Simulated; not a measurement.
Input

```yaml
crystal:
  lattice:
    - [3.184322406, 0.0, 0.0]
    - [-1.592161203, 2.7577040975, 0.0]
    - [0.0, 0.0, 4.9364556754]
  atoms:
    - { symbol: Ge, position: [0.3333333333, 0.6666666667, 0.25] }
    - { symbol: Ge, position: [0.6666666667, 0.3333333333, 0.75] }
hamiltonian:
  xc: pbe
  pseudopotentials:
    kind: paw
    paw:
      Ge: "pseudopotentials/Ge.paw"
basis:
  ecutwfc: 420
  fft_grid_basis: typed
kpoints:
  mp_grid: { grid: [19, 19, 11], shift: [0, 0, 0] }
magnetization:
  spin_polarized: false
scf:
  occupations: { method: fermi_dirac, width: 0.1 }
output:
  stress: true
```

Terminal output

```
Engine: dft, x86_64-unknown-linux-gnu
Pseudopotentials: kind: paw
Pseudopotential: Ge, paw, valence charge 14, recommended cutoff 420 eV (normal) 
Functional definition: PBE
  parameter kappa = 0.804
  parameter beta = 0.06672455060314922
  exchange = pbe_x(kappa = kappa, mu = beta*pi^2/3)
  correlation = pbe_c(beta = beta)
Crystal: 2 atoms, lattice volume = 43.349 Å³
Basis set: ecut = 420 eV, 857 PW (Γ)
Bands: 18, of which v1, the nominal top of the filled ones, is band 14 counted from 1 (13 counted from 0)
Symmetry: 24 space group operations
Space group: P63/mmc (ITA 194), of the structure as read, at distance tolerance 3.5e-5 Å
k-points: 240 of 3971
Non-local potential: Ge, projectors of the file, l = 0: 2, l = 1: 2, l = 2: 3, l = 3: 1
PAW form: soft (Blöchl's): semilocal exchange-correlation on the pseudo side does not see the compensation charge
PAW one-centre angular grid: Ge, 590 points (default); XC on 64 Gauss nodes
Initial density: superposition of atomic densities (neutral atoms: chi_scale 0, normalization atom), corrected by the library's trained network
Initial wavefunctions: pseudopotential atomic-orbital guess
Functional: x = pbe(κ = 0.804, μ = 0.2195149727645171), c = pbe(β = 0.06672455060314922)
SCF iter   1: F=—  HF=-8589.220864 eV  |F-HF|=—  |Δ(HF+E_count)|=         —  Δρ=1.42e-3  dr2=7.18e-4  ethr=1.77e-3  ⟨swp⟩=4.8  Hψ=17492  notcnv=0
SCF iter   2: F=—  HF=-8589.220463 eV  |F-HF|=—  |Δ(HF+E_count)|=   4.01e-4  Δρ=8.87e-4  dr2=3.44e-4  ethr=2.57e-6  ⟨swp⟩=2.0  Hψ=9514  notcnv=0
SCF iter   3: F=—  HF=-8589.220459 eV  |F-HF|=—  |Δ(HF+E_count)|=   4.06e-6  Δρ=3.55e-4  dr2=2.59e-5  ethr=1.23e-6  ⟨swp⟩=2.0  Hψ=7645  notcnv=0
SCF iter   4: F=—  HF=-8589.220432 eV  |F-HF|=—  |Δ(HF+E_count)|=   2.72e-5  Δρ=1.24e-4  dr2=2.90e-6  ethr=9.24e-8  ⟨swp⟩=2.0  Hψ=7656  notcnv=0
SCF iter   5: F=—  HF=-8589.220428 eV  |F-HF|=—  |Δ(HF+E_count)|=   3.98e-6  Δρ=1.95e-5  dr2=6.07e-8  ethr=1.03e-8  ⟨swp⟩=2.0  Hψ=7660  notcnv=0
SCF iter   6: F=-8589.220428 eV  HF=-8589.220428 eV  |F-HF|=1.53e-9  |Δ(HF+E_count)|=   5.17e-8  Δρ=1.72e-6  dr2=5.01e-10  ethr=2.17e-10  ⟨swp⟩=4.0  Hψ=14691  notcnv=0
SCF 1 converged in 6 iterations: F = -8589.220428 eV  dr2 = 5.01e-10
SCF converged after 6 iterations
Free energy (F): -8589.220428 eV
Harris-Foulkes:  -8589.220428 eV  (|F-HF|=1.53e-9)
Internal energy: -8589.186262 eV  (E = F + TS)
E sigma→0 (E₀):  -8589.203345 eV
Entropy (-TS):   -0.034166 eV (-17.083 meV/atom)
Fermi energy:    9.133650 eV
--- Per-component energies (eV) ---
  E_band       = -277.626808
  E_kinetic    = 216.926607
  E_local      = -4476.687279  (includes V_loc(G=0)·N_el)
  E_nonlocal   = 828.447792
  E_hartree    = 1945.079009
  E_xc         = -149.521016
  E_vxc        = -126.703341  (∫ρ·V_xc dr)
  E_paw        = -4030.971696  (= ΣΔE_a)
  E_vpaw       = -609.767482  (= ΣTr[D̂ρ^β])
  E_aug_tail   = 0.000560  (compensation charges beyond the density's cutoff)
  E_ewald      = -2922.460238
  E_smearing   = -0.034166  (= −TS)
  E_closure    = 0.000000  (closes the sum)
  Σ components = -8589.220428   (vs F -8589.220428, Δ=0.00e0)
--- Stress (GPa, compression-positive) ---
       -6.212410      -0.000000       0.000000
        0.000000      -6.212410       0.000000
        0.000000       0.000000      -3.961092
  P = ⅓ Tr σ = -5.4620 GPa (-54.620 kbar)
```

Run time: the PBE equation of state behind this (2 atoms in its input) needed 13 s on one thread (processor not recorded). The program was a development build.
